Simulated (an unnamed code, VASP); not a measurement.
# Two plane-wave programs on BeH2O2

```
Be H O
1.0
     4.53560    0.00000    0.00000
     0.00000    4.63170    0.00000
     0.00000    0.00000    7.03790
Be H O
4 8 8
Direct
  0.04269 0.69228 0.62604
  0.45731 0.30772 0.12604
  0.54269 0.80772 0.37396
  0.95731 0.19228 0.87396
  0.27625 0.08944 0.57873
  0.22375 0.91056 0.07873
  0.77625 0.41056 0.42127
  0.72375 0.58944 0.92127
  0.35264 0.41076 0.78477
  0.14736 0.58924 0.28477
  0.85264 0.08924 0.21523
  0.64736 0.91076 0.71523
  0.17132 0.11458 0.05660
  0.32868 0.88542 0.55660
  0.67132 0.38542 0.94340
  0.82868 0.61458 0.44340
  0.15570 0.39383 0.72573
  0.34430 0.60617 0.22573
  0.65570 0.10617 0.27427
  0.84430 0.89383 0.77427
```

Alike in both runs: task electric field gradients; functional r2SCAN; k mesh 5 × 5 × 3; occupations fermi-dirac, width 0.02 eV; no spin polarisation.

|  | VASP | unnamed code |
| --- | --- | --- |
| version | VASP 6.6.1 | unnamed code |
| potentials or method | VASP PAW PBE potentials, release 64 (Be, H, O) | plane-wave PAW, scalar-relativistic |
| plane-wave cutoff (eV) | 520 | 500 |
| valence electrons in the cell | 64 | 64 |

VASP gave:

```
gap on the k mesh at the Fermi level (eV)                      : 6.21
pressure (GPa)                                                 : -3.1
largest component of the traceless stress (GPa)                : 0.60
rms of the force components (eV/Å)                             : 0.143
Vzz of the field gradient on the site that differs most (V/Å²) : 101.8
```

**Question.** What did the unnamed code give for the same quantities?

**Answer.** gap on the k mesh at the Fermi level (eV): 6.23; pressure (GPa): -3.3; largest component of the traceless stress (GPa): 0.76; rms of the force components (eV/Å): 0.203; Vzz of the field gradient on the site that differs most (V/Å²): 104.2.

Atom by atom the forces differ by 0.062 eV/Å (rms over components). The functional is the same, so the differences come from potentials, cutoffs and numerics.

Caveats: the PAW data sets were made with another functional, which shifts forces and pressure a little (VASP); an odd mesh through Γ misses points on the zone boundary, where band edges often lie. r2SCAN opens gaps a little over a GGA but as a rule still falls short of measured ones.

Run times:

|  | VASP | unnamed code |
| --- | --- | --- |
| wall time | not given | 16 s |
| run on | 1 core | 1 thread |
| processor | Intel Xeon 6975P-C (Granite Rapids) | Intel Xeon 6975P-C (Granite Rapids) |
| launch command | `mpirun -np 1 vasp_std > vasp.out` | `dft run input.yaml --threads 1 --pin off --max-ram 2560MiB --backend cpu --events-out ev --progress --plain --runs-dir out` |

Each time is that of a single run on a shared host, so it is rough. A run may also have computed things that aren't shown. The unnamed code was a development build.
